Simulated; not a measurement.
This AlFeC₆N₆ structure is the end of a relaxation. The cell was found from a structure generator's guess, not taken from experiment.

Computed with an electronic-structure code, DFT PBE, scalar-relativistic, plane waves, PAW. Cutoff 420 eV, Γ-centred mesh, Gaussian smearing, collinear spin.

```xyz
14
Lattice="0.0000 5.3316 5.3316 5.3316 0.0000 5.3316 5.3316 5.3316 0.0000" Properties=species:S:1:pos:R:3 pbc="T T T"
Al    0.0000    0.0000    0.0000
Fe    5.3316    5.3316    5.3316
C     2.0913    5.3316    5.3316
C     5.3316    2.0913    5.3316
C     5.3316    5.3316    2.0913
C     8.5718    5.3316    5.3316
C     5.3316    8.5718    5.3316
C     5.3316    5.3316    8.5718
N     3.2571    5.3316    5.3316
N     5.3316    3.2571    5.3316
N     5.3316    5.3316    3.2571
N     7.4061    5.3316    5.3316
N     5.3316    7.4061    5.3316
N     5.3316    5.3316    7.4061
```

Energies over the elements count from the elements' standard structures at the same level (N₂ as a molecule), with no fitted energy shifts.

(1) Find its symmetry and describe it.

(2) How far does it lie from the elements in energy?

(3) Is it a metal?

(4) Which magnetic moments does it keep?

(5) From what recipe could a structure generator have reached it?

## Answers

(1) Fm-3m (No. 225). Conventional cell: a = 10.663 Å. Around Al lie 6 C at 2.09 Å; around Fe lie 6 N at 2.07 Å; C has 1 N at 1.17 Å and 1 Al at 2.09 Å; N is surrounded by 1 C at 1.17 Å and 1 Fe at 2.07 Å.

(2) +0.377 eV/atom. It can't be a ground state, since the elements alone are lower.

(3) No, the gap on the 6×6×6 mesh is 0.57 eV.

(4) 0.36 μB per atom net, the space between the atoms included; by site: Fe 3.9 μB.

(5) One such recipe: cyanide-bridged rock-salt net of two metals, 0 guest cations a cell (Fm-3m, No. 225). Other recipes can lead to the same cell.

The last run used collinear spin, a 6×6×6 mesh for its 14-atom cell and Gaussian smearing of 0.02 eV. Kohn–Sham gaps at this level usually fall short of measured ones. The reference form of C is held partly by dispersion forces, which this level lacks. The magnetic state reached may not be the lowest. Symmetry constrained the relaxation, so the result can be a saddle point.

Wall time of the runs with 14 atoms in the input, where recorded: PBE single point, 14 s; PBE cell relaxation (2 runs), 95 s to 1.9 min each. They ran on one thread of Intel Xeon Platinum 8488C (Sapphire Rapids). Launch command: `dft run input.yaml --threads 1 --pin off --max-ram 2560MiB --backend cpu --events-out ev --progress --plain --runs-dir out`. This isn't a like-for-like benchmark. The hosts were shared, so the times are rough. The program was a development build.
